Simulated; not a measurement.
The calculation used DFT PBE, scalar-relativistic, plane waves, PAW. Several structures of InBiSe₄ from a search were relaxed, and the powder pattern of one of them was computed from 10° to 70° in 2θ (λ = 1.5406 Å).

Cu Kα1 powder pattern (kinematic, no thermal factors).
2θ (°) (relative intensity): 15.89 (49), 16.16 (9), 22.74 (8), 28.02 (83), 32.66 (89), 36.13 (3), 36.52 (26), 36.64 (3), 39.81 (100), 40.17 (4), 46.86 (32), 49.00 (7), 49.49 (2), 49.79 (11), 51.93 (1), 52.69 (1), 54.76 (5), 55.49 (25), 60.13 (14), 62.71 (1), 63.13 (51), 63.38 (1), 67.13 (5), 68.43 (10)

Problem. Which structure gives it?
A.

```
In Bi Se
1.0
     4.13936    0.00000    0.00000
    -2.06968    3.58479    0.00000
     0.00000    0.00000   10.62056
In Bi Se
1 1 4
Direct
  0.00000 0.00000 0.00000
  0.00000 0.00000 0.50000
  0.33333 0.66667 0.13954
  0.66667 0.33333 0.86046
  0.33333 0.66667 0.66147
  0.66667 0.33333 0.33853
```

B.

```
In Bi Se
1.0
    -2.97689    2.97689    5.56841
     2.97689   -2.97689    5.56841
     2.97689    2.97689   -5.56841
In Bi Se
1 1 4
Direct
  0.25000 0.75000 0.50000
  0.00000 0.00000 0.00000
  0.86077 0.36558 0.93850
  0.42708 0.92226 0.06150
  0.63442 0.57292 0.49518
  0.07774 0.13923 0.50482
```

C.

```
In Bi Se
1.0
     5.82169    0.00000    0.00000
     0.00000    4.28212    0.00000
    -2.22344    0.00000    7.21224
In Bi Se
1 1 4
Direct
  0.00000 0.00000 0.00000
  0.00000 0.50000 0.50000
  0.75214 0.00000 0.64508
  0.24786 0.00000 0.35492
  0.28865 0.50000 0.91343
  0.71135 0.50000 0.08657
```

D.

```
In Bi Se
1.0
     5.47971    0.00000    0.00000
     0.00000    5.47971    0.00000
     0.00000    0.00000    5.57288
In Bi Se
1 1 4
Cartesian
  0.0000 0.0000 0.0000
  2.7399 2.7399 0.0000
  0.0000 2.7399 4.0722
  2.7399 0.0000 1.5007
  0.0000 2.7399 1.5007
  2.7399 0.0000 4.0722
```

Solution. D. Its strongest line, at 2θ = 39.81°, has d = λ/(2 sin θ) = 2.262 Å and is the (1 1 2) reflection of the conventional P4/mmm cell with a = 5.480 Å, c = 5.573 Å. The others have their strongest lines at 26.5° (I-4); 26.9° (P2/m); 30.1° (P-3m1). In energy it lies 177 meV/atom above the lowest of those shown.

These are computed cells and needn't be stable.

Timing: 4 of the runs behind this (PBE cell relaxation; inputs of 6 atoms) took 97 s to 12 min of wall time each, on one thread of Intel Xeon Platinum 8259CL (Skylake/Cascade Lake). Launch command: `dft run input.yaml --threads 1 --pin off --max-ram 2560MiB --backend cpu --events-out ev --progress --plain --runs-dir out`. The hosts were shared, and the program was a development build.
